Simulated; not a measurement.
## SCF settings study, YCuS2

YCuS2 is taken as a randomly packed, unrelaxed cell, 16 atoms in the cell.

```yaml
crystal:
  lattice:
    - [7.73155, 0.70695, 0.24293]
    - [0.16829, 6.03914, 0.45796]
    - [1.02168, -0.32192, 7.38496]
  atoms:
    - { symbol: Cu, position: [0.12851, 0.74961, 0.51920] }
    - { symbol: Cu, position: [0.63424, 0.22306, 0.94037] }
    - { symbol: Cu, position: [0.84833, 0.58879, 0.41959] }
    - { symbol: Cu, position: [0.00747, 0.61956, 0.86153] }
    - { symbol: S, position: [0.26506, 0.32778, 0.95345] }
    - { symbol: S, position: [0.70630, 0.80895, 0.99735] }
    - { symbol: S, position: [0.45182, 0.17178, 0.69681] }
    - { symbol: S, position: [0.79263, 0.45544, 0.11922] }
    - { symbol: Y, position: [0.55055, 0.92144, 0.36852] }
    - { symbol: Y, position: [0.96730, 0.20941, 0.64911] }
    - { symbol: Y, position: [0.02868, 0.06433, 0.19335] }
    - { symbol: Y, position: [0.41726, 0.43698, 0.30483] }
    - { symbol: S, position: [0.73823, 0.85968, 0.67824] }
    - { symbol: S, position: [0.38687, 0.66970, 0.96701] }
    - { symbol: S, position: [0.10138, 0.58413, 0.16678] }
    - { symbol: S, position: [0.22483, 0.95569, 0.82901] }
```

Numbers behind element symbols give the atom's place in this list.

Theory: DFT, PBE, PAW, plane waves, scalar-relativistic (development build ahead of 0.2.0).

```json
{
  "Plane-wave cutoff": "420 eV",
  "k-point mesh": "2×3×2 (Γ-centred)",
  "Occupations": "Fermi–Dirac smearing, 0.05 eV",
  "Valence electrons": "168",
  "Spin": "off"
}
```

The starting density is a sum of atomic densities corrected by a trained network, so it is already close to self-consistency.

The run was started with:
```sh
dft run input.yaml --threads 2 --pin off --max-ram 5120MiB --backend cpu --events-out ev --progress --plain --runs-dir out
```

Machine: 2 threads of Arm Neoverse V2, on a shared host.

One run per row. The search for lower states is off throughout, and rows that name a mixer don't switch to direct minimisation unless they say so. “A, then B” is a new run with the settings A changed by B. Counts include iterations that the program adds to test a close or to solve more bands, and some failed runs stop two short of their limit.

| settings | iteration limit | outcome | wall time (s) | result against the default run |
| --- | --- | --- | --- | --- |
| default SCF settings | default | converged in 11 iterations | 21 | reference |
| Fermi–Dirac width 0.01 eV, no switch to direct minimisation | 50 | converged in 10 iterations | 14 | free energy shifted by +2.7 meV/atom, zero-width estimate shifted by -0.3 meV/atom, forces change by up to 0.069 eV/Å |
| Gaussian smearing, width 0.8 eV | 50 | converged in 10 iterations | 15 | free energy shifted by -105 meV/atom, zero-width estimate shifted by -1.4 meV/atom, so these numbers say nothing of the material, forces change by up to 0.633 eV/Å, pressure -0.3 GPa against -0.8 |
| Broyden, β 0.5, history 4, no preconditioner | 50 | converged in 21 iterations | 23 | the same free energy |
| tetrahedron occupations | 50 | converged in 14 iterations | 18 | free energy shifted by +3.3 meV/atom, zero-width estimate shifted by +0.2 meV/atom, forces change by up to 0.114 eV/Å |
| cutoff 180 eV | 50 | converged in 13 iterations | 6.3 | free energy shifted by +8094 meV/atom, so these numbers say nothing of the material, forces change by up to 0.392 eV/Å, pressure 0.6 GPa against -0.8 |
| one k-point (Gamma), no switch to direct minimisation | 50 | converged in 13 iterations | 2.6 | free energy shifted by +28.5 meV/atom, forces change by up to 1.879 eV/Å, pressure -0.7 GPa against -0.8 |
| MSR1 mixing, preconditioner Kerker | 50 | converged in 14 iterations | 18 | the same free energy |
| direct minimisation | 150 | converged in 9 iterations | 91 | the same free energy |
| k-point mesh 1x2x1 | 50 | converged in 13 iterations | 3.3 | free energy shifted by +12.1 meV/atom, forces change by up to 0.703 eV/Å |
| Broyden, β 0.7, preconditioner LDOS | 50 | converged in 11 iterations | 14 | the same free energy |

With the default settings (MSR1 mixing, preconditioner LDOS) the run converges, with no gap on the k-mesh. At the default threshold and band count the same state takes 9 iterations at best (“direct minimisation”) and 21 at worst (“Broyden, β 0.5, history 4, no preconditioner”). All runs converged.
